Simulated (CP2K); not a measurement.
A run of CP2K 2026.2 is set up as follows.

The input hfge_charges.inp:

```
&GLOBAL
  PROJECT hfge_charges
  RUN_TYPE ENERGY_FORCE
  PRINT_LEVEL LOW
&END GLOBAL
&FORCE_EVAL
  METHOD QS
  STRESS_TENSOR ANALYTICAL
  &DFT
    BASIS_SET_FILE_NAME BASIS_MOLOPT
    POTENTIAL_FILE_NAME GTH_POTENTIALS
    &MGRID
      CUTOFF 500
      REL_CUTOFF 60
      NGRIDS 4
    &END MGRID
    &QS
      METHOD GPW
      EPS_DEFAULT 1.0E-10
    &END QS
    &KPOINTS
      SCHEME MONKHORST-PACK 7 7 7
      GAMMA_CENTERED T
      SYMMETRY T
      SYMMETRY_BACKEND SPGLIB
    &END KPOINTS
    &SCF
      SCF_GUESS ATOMIC
      EPS_SCF 1.0E-6
      MAX_SCF 100
      ADDED_MOS 6
      CHOLESKY OFF
      EPS_EIGVAL 1.0E-7
      &DIAGONALIZATION ON
        ALGORITHM STANDARD
      &END DIAGONALIZATION
      &MIXING ON
        METHOD BROYDEN_MIXING
        ALPHA 0.4
        BETA 1.5
        NBUFFER 8
      &END MIXING
      &SMEAR ON
        METHOD FERMI_DIRAC
        ELECTRONIC_TEMPERATURE [K] 580.226
      &END SMEAR
    &END SCF
    &XC
      &XC_FUNCTIONAL
        &GGA_X_PBE
        &END GGA_X_PBE
        &GGA_C_PBE
        &END GGA_C_PBE
      &END XC_FUNCTIONAL
    &END XC
    &PRINT
      &KPOINTS ON
      &END KPOINTS
      &MULLIKEN ON
      &END MULLIKEN
      &MO ON
        ENERGIES T
        OCCUPATION_NUMBERS T
        &EACH
          QS_SCF 0
        &END EACH
        ADD_LAST NUMERIC
      &END MO
      &LOWDIN ON
      &END LOWDIN
      &HIRSHFELD ON
        SHAPE_FUNCTION DENSITY
      &END HIRSHFELD
      &VORONOI ON
        VORONOI_RADII VDW
      &END VORONOI
    &END PRINT
  &END DFT
  &SUBSYS
    &CELL
      A 3.5957693100 0.0000000000 0.0000000000
      B 0.0000000000 3.5957693100 0.0000000000
      C 0.0000000000 0.0000000000 3.5957693100
      PERIODIC XYZ
    &END CELL
    &COORD
      SCALED
      Hf  0.0000000000 0.0000000000 0.0000000000
      Ge  0.5000000000 0.5000000000 0.5000000000
    &END COORD
    &KIND Hf
      BASIS_SET SZV-MOLOPT-SR-GTH-q12
      POTENTIAL GTH-PBE-q12
    &END KIND
    &KIND Ge
      BASIS_SET SZV-MOLOPT-SR-GTH-q4
      POTENTIAL GTH-PBE-q4
    &END KIND
    &PRINT
      &ATOMIC_COORDINATES ON
      &END ATOMIC_COORDINATES
      &CELL ON
      &END CELL
      &SYMMETRY ON
      &END SYMMETRY
    &END PRINT
  &END SUBSYS
  &PRINT
    &FORCES ON
    &END FORCES
    &STRESS_TENSOR ON
    &END STRESS_TENSOR
  &END PRINT
&END FORCE_EVAL
```

Potentials or basis: GTH_POTENTIALS Hf GTH-PBE-q12, Ge GTH-PBE-q4; SZV-MOLOPT-SR-GTH basis.

The run is started by

```sh
$ OMP_NUM_THREADS=1 cp2k.psmp -i hfge_charges.inp -o hfge_charges.out
```

(1) What does it give for the Mulliken charges?

(2) Predict the Hirshfeld charges.

(3) Estimate the pressure.

Results:

(1) Hf +0.15; Ge -0.15 e.

(2) Hf +0.17; Ge -0.17 e.

(3) -22.3 GPa.

Caveat: a minimal basis gives rough bond lengths, pressures and levels; the basis of atomic orbitals isn't converged, which shifts pressures, moduli and gaps.

The CP2K run behind this (2 atoms in its input) took 7.3 s (wall time) on one thread of Intel Xeon Platinum 8375C (Ice Lake). The host was shared, so the time is rough.
